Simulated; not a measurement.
# C: LDA, GGA and meta-GGA on one cell, part 2 of 2

How much do pressure and electronic structure of C hang on the functional? The cell is held and solved under LDA, PBEsol, r²SCAN. Some runs scale the volume too.

Several functionals; a cell built from a prototype (diamond type), not taken from measurement.

## 6. PBEsol, LAPW, volume × 1.04

Contents of input.yaml:

```yaml
crystal:
  lattice:
    - [0.0, 1.8092834172, 1.8092834172]
    - [1.8092834172, 0.0, 1.8092834172]
    - [1.8092834172, 1.8092834172, 0.0]
  atoms:
    - { symbol: C, position: [0.0, 0.0, 0.0] }
    - { symbol: C, position: [0.25, 0.25, 0.25] }
kpoints:
  mp_grid: { grid: [13, 13, 13] }
scf:
  occupations: { method: fermi_dirac, width: 0.05 }
hamiltonian:
  xc: pbesol
  pseudopotentials: { kind: all_electron, lapw: { basis_error: 0.0005 } }
output:
  forces: true
  stress: true
  eigenvalues: true
```

Standard output, shortened:

```text
LAPW: plane waves up to 11.184 Å⁻¹, error target 5.0e-4 eV per atom; small_component_spin mean_spin; C in spheres of 0.783 Å, 6 of its electrons in bands, Dirac shells []
[...]
Pseudopotentials: kind: all_electron
Pseudopotential: C, LAPW, valence charge 6, Koelling and Harmon's equation, gaussian nucleus
Functional definition: PBEsol
[...]
Crystal: 2 atoms, lattice volume = 11.845 Å³
Basis set: ecut = 476.5504570071823 eV, 283 PW (Γ), exchange–correlation at level 2
Bands: 10, of which v1, the nominal top of the filled ones, is band 6 counted from 1 (5 counted from 0)
Symmetry: 48 space group operations
Space group: Fd-3m (ITA 227), of the structure as read, at distance tolerance 2.3e-5 Å
k-points: 84 of 2197
[...]
SCF iter   1: F=—  HF=-2065.755949 eV  |F-HF|=—  |Δ(HF+E_count)|=         —  Δρ=1.25e-1  dr2=1.34e0  ethr=1.12e-2  ⟨swp⟩=2.0  Hψ=6206  notcnv=0
[...]
the basis was enlarged: its passes take 28.2 KiB over the memory plan, 1 of 1 planned eigensolver slots
SCF iter   5: F=-2065.153084 eV  HF=-2065.153084 eV  |F-HF|=1.92e-8  |Δ(HF+E_count)|=   2.21e-6  Δρ=2.16e-5  dr2=1.63e-8  ethr=1.36e-8  ⟨swp⟩=3.0  Hψ=2059  notcnv=0
[...]
SCF converged after 5 iterations
Free energy (F): -2065.153084 eV
[...]
E sigma→0 (E₀):  -2065.153084 eV
Fermi energy:    14.762588 eV
[...]
--- Forces (eV/Å), atoms counted from 1 ---
  atom   1  C     -0.00000000     0.00000000    -0.00000000
  atom   2  C      0.00000000     0.00000000     0.00000000
[...]
--- Stress (GPa, compression-positive) ---
      -22.052856       0.000000      -0.000000
        0.000000     -22.052856      -0.000000
       -0.000000      -0.000000     -22.052856
  P = ⅓ Tr σ = -22.0529 GPa (-220.529 kbar)
--- Band table (eV; the first three rows and the last of 84) ---
  k-point 0: bands = ["-251.7287", "-251.7188", "-8.1185", "12.8221", "12.8221", "12.8221", "18.2482", "18.2482", "18.2482", "25.2146"]
[...]
```

Wall time 4.7 s (1 thread, shared host).

Read from it: pressure -22.05 GPa; gap on the k mesh 3.92 eV (an odd mesh misses the zone boundary).

## 7. PBEsol, PAW, volume × 1.04

input.yaml: that of step 6 with these lines changed.

```diff
@@ -14,3 +14,3 @@
   xc: pbesol
-  pseudopotentials: { kind: all_electron, lapw: { basis_error: 0.0005 } }
+  pseudopotentials: { kind: paw }
 output:
@@ -19 +19,2 @@
   eigenvalues: true
+  efg: { contact_densities: true }
```

Standard output, shortened:

```text
[...]
[... 3 set-up lines as earlier in the session ...]
[...]
Crystal: 2 atoms, lattice volume = 11.845 Å³
Basis set: ecut = 420 eV, 259 PW (Γ), exchange–correlation on 36×36×36 points (8 copies of the dense FFT grid, shifted against one another)
Bands: 8, of which v1, the nominal top of the filled ones, is band 4 counted from 1 (3 counted from 0)
[... 2 set-up lines as earlier in the session ...]
k-points: 84 of 2197
[...]
SCF iter   1: F=—  HF=-493.291558 eV  |F-HF|=—  |Δ(HF+E_count)|=         —  Δρ=4.14e-3  dr2=1.78e-3  ethr=1.77e-3  ⟨swp⟩=4.7  Hψ=4339  notcnv=0
[...]
E sigma→0 (E₀):  -493.291109 eV
Fermi energy:    14.461634 eV
[...]
--- Forces (eV/Å), atoms counted from 1 ---
  atom   1  C     -0.00000000     0.00000000    -0.00000000
  atom   2  C     -0.00000000    -0.00000000    -0.00000000
[...]
--- Stress (GPa, compression-positive) ---
      -22.056500      -0.000000      -0.000000
        0.000000     -22.056500       0.000000
        0.000000      -0.000000     -22.056500
  P = ⅓ Tr σ = -22.0565 GPa (-220.565 kbar)
--- PAW observables at the nuclei: V_zz in 10²¹ V/m², potentials from the cell's mean, atoms counted from 1 ---
  atom   1  C  V_zz =    +0.000000   η = 0.0000   by run symmetry: forbidden
            electrostatic potential = -418.043858 V   contact ρ = 859.188249 e/Å³
  atom   2  C  V_zz =    +0.000000   η = 0.0000   by run symmetry: forbidden
            electrostatic potential = -418.043858 V   contact ρ = 859.188249 e/Å³
--- Band table (eV; the first three rows and the last of 84) ---
  k-point 0: bands = ["-8.4259", "12.5188", "12.5188", "12.5188", "17.9441", "17.9441", "17.9441", "24.8687"]
[...]
```

Wall time 1.1 s (1 thread, shared host).

This run gives: pressure -22.06 GPa; gap on the k mesh 3.93 eV (an odd mesh misses the zone boundary).

## 8. r²SCAN, LAPW

Contents of input.yaml:

```yaml
crystal:
  lattice:
    - [0.0, 1.78578357, 1.78578357]
    - [1.78578357, 0.0, 1.78578357]
    - [1.78578357, 1.78578357, 0.0]
  atoms:
    - { symbol: C, position: [0.0, 0.0, 0.0] }
    - { symbol: C, position: [0.25, 0.25, 0.25] }
kpoints:
  mp_grid: { grid: [13, 13, 13] }
  band_path:
    path:
      - [0.0, 0.0, 0.0]
      - [0.5, 0.0, 0.5]
      - [0.625, 0.25, 0.625]
      - [0.375, 0.375, 0.75]
      - [0.0, 0.0, 0.0]
      - [0.5, 0.5, 0.5]
      - [0.5, 0.25, 0.75]
      - [0.5, 0.0, 0.5]
    npoints: 5
scf:
  occupations: { method: fermi_dirac, width: 0.05 }
hamiltonian:
  xc: r2scan
  pseudopotentials: { kind: all_electron, lapw: { basis_error: 0.0005 } }
output:
  forces: true
  stress: true
  eigenvalues: true
```

Standard output, shortened:

```text
LAPW: plane waves up to 11.319 Å⁻¹, error target 5.0e-4 eV per atom; small_component_spin mean_spin; C in spheres of 0.773 Å, 6 of its electrons in bands, Dirac shells []
[...]
[... 2 set-up lines as earlier in the session ...]
Functional definition: r2SCAN
[...]
Crystal: 2 atoms, lattice volume = 11.390 Å³
Basis set: ecut = 488.0915315519133 eV, 283 PW (Γ), exchange–correlation at level 3
Bands: 10, of which v1, the nominal top of the filled ones, is band 6 counted from 1 (5 counted from 0)
[... 2 set-up lines as earlier in the session ...]
k-points: 84 of 2197
[...]
SCF iter   1: F=—  HF=-2075.246215 eV  |F-HF|=—  |Δ(HF+E_count)|=         —  Δρ=1.31e-1  dr2=1.38e0  dr2_τ=9.80e-2  ethr=1.15e-2  ⟨swp⟩=2.0  Hψ=6209  notcnv=0
[...]
the basis was enlarged: its passes take 504.8 KiB over the memory plan, 1 of 1 planned eigensolver slots
SCF iter   5: F=-2075.006178 eV  HF=-2075.006178 eV  |F-HF|=1.65e-7  |Δ(HF+E_count)|=   1.78e-5  Δρ=1.93e-5  dr2=1.04e-8  dr2_τ=4.30e-9  ethr=2.62e-8  ⟨swp⟩=3.0  Hψ=2183  notcnv=0
[...]
NSCF: frozen V_eff on 36 k-points
SCF converged after 5 iterations
Free energy (F): -2075.006178 eV
[...]
E sigma→0 (E₀):  -2075.006178 eV
Fermi energy:    15.680670 eV
[...]
--- Forces (eV/Å), atoms counted from 1 ---
  atom   1  C     -0.00000000     0.00000000    -0.00000000
  atom   2  C     -0.00000000     0.00000000     0.00000000
[...]
--- Stress (GPa, compression-positive) ---
       -4.398249       0.000000      -0.000000
        0.000000      -4.398249       0.000000
       -0.000000       0.000000      -4.398249
  P = ⅓ Tr σ = -4.3982 GPa (-43.982 kbar)
--- Band table (eV; the first three rows and the last of 84) ---
  k-point 0: bands = ["-256.3338", "-256.3210", "-9.0888", "13.5275", "13.5275", "13.5275", "19.3907", "19.3907", "19.3907", "27.2856"]
[...]
```

Wall time 6.5 s (1 thread, shared host).

In short: pressure -4.40 GPa; gap 4.35 eV.

## 9. r²SCAN, PAW

input.yaml: that of step 8 with these lines changed.

```diff
@@ -25,3 +25,3 @@
   xc: r2scan
-  pseudopotentials: { kind: all_electron, lapw: { basis_error: 0.0005 } }
+  pseudopotentials: { kind: paw }
 output:
@@ -30 +30,2 @@
   eigenvalues: true
+  efg: { contact_densities: true }
```

Standard output, shortened:

```text
[...]
[... 1 set-up line as earlier in the session ...]
Pseudopotential: C, paw, valence charge 4, recommended cutoff 500 eV (meta_gga)
[... 1 set-up line as earlier in the session ...]
[...]
Crystal: 2 atoms, lattice volume = 11.390 Å³
Basis set: ecut = 500 eV, 283 PW (Γ), exchange–correlation on 80×80×80 points (64 copies of the dense FFT grid, shifted against one another)
Bands: 8, of which v1, the nominal top of the filled ones, is band 4 counted from 1 (3 counted from 0)
[... 2 set-up lines as earlier in the session ...]
k-points: 84 of 2197
[...]
SCF iter   1: F=—  HF=-503.054732 eV  |F-HF|=—  |Δ(HF+E_count)|=         —  Δρ=8.85e-3  dr2=2.39e-3  dr2_τ=3.77e-1  ethr=1.77e-3  ⟨swp⟩=5.1  Hψ=4512  notcnv=0
[...]
E sigma→0 (E₀):  -503.110114 eV
Fermi energy:    15.370268 eV
[...]
--- Forces (eV/Å), atoms counted from 1 ---
  atom   1  C      0.00000000    -0.00000000     0.00000000
  atom   2  C     -0.00000000     0.00000000    -0.00000000
[...]
--- Stress (GPa, compression-positive) ---
       -4.200645       0.000000      -0.000000
        0.000000      -4.200645       0.000000
        0.000000       0.000000      -4.200645
  P = ⅓ Tr σ = -4.2006 GPa (-42.006 kbar)
--- PAW observables at the nuclei: V_zz in 10²¹ V/m², potentials from the cell's mean, atoms counted from 1 ---
  atom   1  C  V_zz =    -0.000000   η = 0.0000   by run symmetry: forbidden
            electrostatic potential = -418.802729 V   contact ρ = 864.141774 e/Å³
  atom   2  C  V_zz =    -0.000000   η = 0.0000   by run symmetry: forbidden
            electrostatic potential = -418.802729 V   contact ρ = 864.141774 e/Å³
--- Band table (eV; the first three rows and the last of 84) ---
  k-point 0: bands = ["-9.4017", "13.2152", "13.2152", "13.2152", "19.0838", "19.0838", "19.0838", "26.8919"]
[...]
```

Wall time 2.4 s (1 thread, shared host).

In short: pressure -4.20 GPa; gap 4.36 eV.

## 10. Functionals side by side

| run | pressure (GPa) | gap on the k mesh (eV) | SCF cycles, all passes |
| --- | --- | --- | --- |
| LDA, LAPW | -14.67 | 4.10 | 5 |
| LDA, PAW | -14.78 | 4.10 | 6 |
| PBEsol, LAPW | -6.52 | 4.01 | 5 |
| PBEsol, PAW | -6.55 | 4.01 | 6 |
| PBEsol, LAPW, volume × 1.04 | -22.05 | 3.92 | 5 |
| PBEsol, PAW, volume × 1.04 | -22.06 | 3.93 | 6 |
| r²SCAN, LAPW | -4.40 | 4.35 | 5 |
| r²SCAN, PAW | -4.20 | 4.36 | 6 |

Highest filled and lowest empty level at the labelled points (eV from each run's valence-band top):

```
point  LDA top  LDA bottom  PBEsol top  PBEsol bottom  r²SCAN top  r²SCAN bottom
    Γ     0.00        5.53        0.00           5.53        0.00           5.86
    X    -6.27        4.70       -6.31           4.60       -6.62           5.01
    U    -5.33        5.61       -5.37           5.52       -5.64           5.97
    K    -5.33        5.61       -5.37           5.52       -5.64           5.97
    Γ     0.00        5.53        0.00           5.53        0.00           5.86
    L    -2.78        8.37       -2.80           8.37       -2.96           8.89
    W    -8.32       10.43       -8.37          10.44       -8.66          11.25
    X    -6.27        4.70       -6.31           4.60       -6.62           5.01
```

## 11. Outcome

What follows sums up all 2 parts.

| quantity | value |
| --- | --- |
| pressure, LDA (LAPW) | -14.67 GPa |
| pressure, PBEsol (LAPW) | -6.52 GPa |
| pressure, r²SCAN (LAPW) | -4.40 GPa |
| pressure, PBEsol, LAPW, volume × 1.04 | -22.05 GPa |
| gap, LDA | 4.10 eV |
| gap, PBEsol | 4.01 eV |
| gap, r²SCAN | 4.35 eV |

In words: LAPW pressures run LDA (-14.7 GPa) < PBEsol (-6.5 GPa) < r²SCAN (-4.4 GPa); a lower pressure means a smaller equilibrium volume. Gaps: PBEsol 4.01, LDA 4.10, r²SCAN 4.35 eV. These are Kohn-Sham gaps; semilocal ones mostly lie below the measured gap. A straight line through the two PBEsol volumes puts zero pressure near 5.60 Å³/atom. Over the pairs set side by side here (LDA, PBEsol, PBEsol, r²SCAN), PAW stays within 0.20 GPa of LAPW.
